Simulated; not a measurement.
## NaAuS₂, a cell with some sites substituted

```xyz
16
Lattice="6.8445 -0.0622 -0.0093 -0.0746 8.2137 -0.0365 -1.7380 -0.0126 6.3409" Properties=species:S:1:pos:R:3 pbc="T T T"
Au   -0.2018    5.0333    6.2243
Au    4.5276    1.0477    3.2340
Au    3.4612    2.9249    6.2672
Au    0.4587    7.0091    3.2130
S     2.2687    6.9013    1.5332
S     3.6126    2.6506    1.6345
S     2.7301    1.3144    4.6652
S     1.5126    5.4532    4.7425
Na    0.9699    2.9881    3.1901
Na    4.9329    7.1742    0.0605
Na    3.8529    5.1754    3.2586
Na    1.9714    1.0648    0.0265
S     6.2369    4.6515    1.4305
S    -0.4280    0.5955    1.8079
S    -1.2607    3.4724    5.0038
S     5.4015    7.5137    4.5668
```

Level: PBE, no spin polarisation; 420 eV; 3×3×3 (shifted by 0.5, 0, 0.5 steps) mesh; fermi-dirac occupations (width 0.1 eV); the program, fixed geometry.

Problem. What does the stress say?

Solution. The pressure is -1.3 GPa (compression positive), so with the atoms held at these fractions the cell would first shrink; the forces are large, so a full relaxation may end otherwise. The principal stresses -2.3, -2.0, 0.3 GPa differ, so its shape would change too.

Problem. Where is the largest force?

Solution. The largest is on Au1: 3.56 eV/Å, components (-1.30, 1.48, 2.96). It makes 125° with the line to a nearest neighbour, S15 at 2.25 Å.

Problem. Metal or insulator? Give the gap.

Solution. The gap on the k mesh is 0.93 eV; the mesh may miss the band edges, so the true gap of this level can be smaller.

Problem. Which orbitals make up the band edges?

Solution. Within 0.7 eV of the edges, the states project mainly on S p (84 %) and Au d (12 %) below the gap and on S p (68 %) and Au d (24 %) above it.

Problem. What is the formation energy?

Solution. -0.45 eV an atom against the elements' usual phases (free molecules for gases, crystals otherwise, with no correction for O₂ or N₂), so it is bound against them; other compounds may still compete. Relaxing would lower it.

Origin: a cell with some sites substituted, so it need not be a known compound. Caveats: an odd or shifted mesh can miss the band edges, so this level's true gap may be smaller; no spin-orbit coupling, which can shift this gap by tenths of an eV; atoms or cell far from equilibrium.

The run behind this (16 atoms in its input) took 74 s on 2 threads (processor not recorded). The program was a development build.
